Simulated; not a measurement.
Two states of VO

```
CELL_PARAMETERS angstrom
2.23232 2.23232 0.00000
-2.23232 2.23232 0.00000
0.00000 0.00000 4.46463
ATOMIC_POSITIONS crystal
V 0.00000 0.00000 0.00000
V 0.50000 0.50000 0.50000
O 0.00000 0.00000 0.50000
O 0.50000 0.50000 0.00000
```

The numbers come from plane-wave PAW DFT: PBE, with U_eff = 6.48 eV on V d (all-electron-ortho-atomic projectors), 420 eV, 7×7×5 Γ-centred k points, fermi-dirac occupations (width 0.0502 eV). Nothing was relaxed.

State A: V1 up, V2 up (collinear spin). State B: V1 down, V2 up (collinear spin).

Problem. Compare the two self-consistent states.

Solution. State B is lower by 62.9 meV an atom at zero smearing.

| state | free energy (meV/atom) | largest moment in a small sphere (μB) | net moment (μB/cell) | gap on mesh (eV) | pressure (GPa) | largest force (eV/Å) |
| --- | --- | --- | --- | --- | --- | --- |
| A | 62.9 | 2.37 | 6.00 | 2.34 | 4.7 | 0.00 |
| B | 0.0 | 2.35 | 0.00 | 3.09 | 1.9 | 0.00 |

Origin: a known structure type with other elements, at an estimated volume, so it need not be a known compound. Caveats: an odd or shifted mesh can miss the band edges, so this level's true gap may be smaller.

Timing: of two timed runs behind this (inputs of 4 atoms), the shorter needed 27 s of wall time and the longer 99 s, on one thread (processor not recorded). The program was a development build.
